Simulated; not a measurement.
The calculation used an electronic-structure code, DFT PBE, scalar-relativistic, plane waves, PAW. Cutoff 420 eV, Γ-centred meshes of about 0.25 Å⁻¹ or finer for metals and 0.3 Å⁻¹ for insulators (2π included), Gaussian smearing. No spin polarisation.

Temperature and zero-point effects are left out.

Two forms of Cs₂Zr₂Ru were relaxed alike.

A.

```xyz
5
Lattice="4.4040 0.0000 0.0000 0.0000 4.4040 0.0000 0.0000 0.0000 12.0046" Properties=species:S:1:pos:R:3 pbc="T T T"
Cs    2.2020    2.2020    5.7704
Cs    0.0000    0.0000    0.9938
Zr    2.2020    0.0000    9.4219
Zr    0.0000    2.2020    9.4219
Ru    2.2020    2.2020   10.7994
```

B.

```xyz
5
Lattice="4.8391 0.0000 0.0000 -2.4196 4.1908 0.0000 0.0000 0.0000 12.3668" Properties=species:S:1:pos:R:3 pbc="T T T"
Cs    0.0000    0.0000    3.5144
Cs    0.0000    0.0000    8.8524
Zr    0.0000    2.7939    0.0000
Zr    2.4196    1.3969    0.0000
Ru    0.0000    0.0000    0.0000
```

Problem. Which is lower in energy, and by how much?

Solution. A is lower, by 57 meV/atom. A has space group P4mm (No. 99), 46.6 Å³/atom and a gap of 0.06 eV on its mesh; B has space group P6/mmm (No. 191), 50.2 Å³/atom and no gap. Counting all near atoms (those within 1.25 times the shortest distance at each site; a plus sign parts nearer from farther groups; a slash parts the counts of unlike sites), A has Cs 8+1/4+8, Zr 2+4, Ru 4 and B has Cs 1, Zr 6, Ru 6. The denser one is the lower, and pressure would at first widen the difference. Even the lower one lies +0.45 eV/atom against the reference forms of the elements (uncorrected), so neither is stable at this level. Both come from trial cells of a structure search, whose lowest cell (P-1, 44.2 Å³/atom) lies 263 meV/atom below the lower of the two.

A magnetic state wasn't ruled out in cells without spin, among them P6/mmm. Trial moments fell under 0.15 μB along the way in P6/mmm; another start might hold them. Small gaps are read on the mesh alone, and bands can cross between its points. Cells relaxed within their symmetry can be saddle points. Some structure types and database cells were kept out of the candidates from the start, so a known form may be missing.

Wall times, where recorded: PBE single point (5 atoms), 72 s on one thread; PBE cell relaxation (3 runs, 5 to 10 atoms), 50 s to 3.8 min each on 1 to 4 threads. They ran on Arm Neoverse V2. Launch command of the longest: `dft run input.yaml --threads 4 --pin off --max-ram 10240MiB --backend cpu --events-out ev --progress --plain --runs-dir out`. This isn't a like-for-like benchmark. The hosts were shared with other jobs. The program was a development build.
